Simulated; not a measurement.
A free-standing sheet of 3 atoms a cell, a = 3.159 Å, b = 3.159 Å, 3.15 Å between its outer atoms.

All numbers below come from DFT PBE+D3(BJ), scalar-relativistic, plane waves, PAW. Settings: cutoff 420 eV, Γ-centred mesh 12×12×1 on the computed 3-atom cell, Gaussian smearing of 0.02 eV; no spin polarisation. No periodic images along c.

Path Γ–M–K–Γ, 16 steps a segment, one row in 2; levels in eV from the Fermi level, bands counted among those of the PAW valence electrons:

| k (1/Å) | point | band 11 | band 12 | band 13 | band 14 | band 15 | band 16 |
| --- | --- | --- | --- | --- | --- | --- | --- |
| 0.000 | Γ | -2.53 | -2.53 | -1.09 | 1.98 | 1.98 | 2.11 |
| 0.143 |  | -2.63 | -2.41 | -1.12 | 1.91 | 1.93 | 2.05 |
| 0.287 |  | -2.91 | -2.33 | -1.23 | 1.57 | 1.84 | 1.90 |
| 0.431 |  | -3.24 | -2.44 | -1.49 | 1.33 | 1.73 | 1.95 |
| 0.574 |  | -2.91 | -2.65 | -1.86 | 1.32 | 1.62 | 2.24 |
| 0.718 |  | -2.87 | -2.60 | -2.16 | 1.52 | 1.63 | 2.60 |
| 0.861 |  | -3.03 | -2.36 | -2.19 | 1.75 | 1.84 | 2.89 |
| 1.005 |  | -3.12 | -2.22 | -2.02 | 1.91 | 2.20 | 3.05 |
| 1.148 | M | -3.15 | -2.17 | -1.91 | 1.99 | 2.41 | 3.09 |
| 1.231 |  | -3.14 | -2.40 | -1.77 | 1.98 | 2.43 | 3.15 |
| 1.314 |  | -3.13 | -2.80 | -1.62 | 1.93 | 2.48 | 3.31 |
| 1.397 |  | -3.26 | -3.13 | -1.50 | 1.82 | 2.56 | 3.13 |
| 1.480 |  | -3.75 | -3.16 | -1.39 | 1.66 | 2.68 | 2.85 |
| 1.562 |  | -4.23 | -3.21 | -1.27 | 1.45 | 2.62 | 2.81 |
| 1.645 |  | -4.33 | -3.28 | -1.14 | 1.23 | 2.45 | 2.95 |
| 1.728 |  | -4.28 | -3.35 | -1.02 | 1.04 | 2.36 | 3.06 |
| 1.811 | K | -4.25 | -3.39 | -0.96 | 0.96 | 2.33 | 3.11 |
| 1.977 |  | -4.36 | -3.24 | -1.18 | 1.23 | 2.40 | 2.88 |
| 2.143 |  | -4.29 | -2.91 | -1.56 | 1.49 | 2.44 | 2.45 |
| 2.308 |  | -3.68 | -2.58 | -1.79 | 1.22 | 2.17 | 2.32 |
| 2.474 |  | -3.21 | -2.34 | -1.84 | 1.04 | 1.87 | 2.06 |
| 2.640 |  | -3.19 | -2.22 | -1.60 | 1.18 | 1.71 | 1.85 |
| 2.805 |  | -3.15 | -2.24 | -1.28 | 1.48 | 1.79 | 1.83 |
| 2.971 |  | -2.68 | -2.38 | -1.13 | 1.88 | 1.89 | 2.03 |
| 3.137 | Γ | -2.53 | -2.53 | -1.09 | 1.98 | 1.98 | 2.11 |

| Property | Result |
| --- | --- |
| Band gap on the sampled k points | 1.92 eV |
| Least direct gap | 1.92 eV (the gap is direct) |
| Ionisation potential from the Kohn-Sham band edge | 5.69 eV |
| Electron affinity from the Kohn-Sham band edge | 3.77 eV |

(1) It is made of S and W. What are its formula and structure?

Spin-orbit coupling is left out, which matters for the bands of heavy elements.

Results:

(1) WS₂.

```yaml
crystal:
  lattice:
    - [3.15948, 0.00000, 0.00000]
    - [-1.57974, 2.73619, 0.00000]
    - [0.00000, 0.00000, 32.00000]
  periodic: [true, true, false]
  atoms:
    - { symbol: W, position: [0.00000, 0.00000, 0.50000] }
    - { symbol: S, position: [0.33333, 0.66667, 0.54925] }
    - { symbol: S, position: [0.33333, 0.66667, 0.45075] }
```

Other structures weren't ruled out.

Cost: 1 run of about 0.59 core-minutes, on Intel Xeon 6975P-C (Granite Rapids) (shared hosts).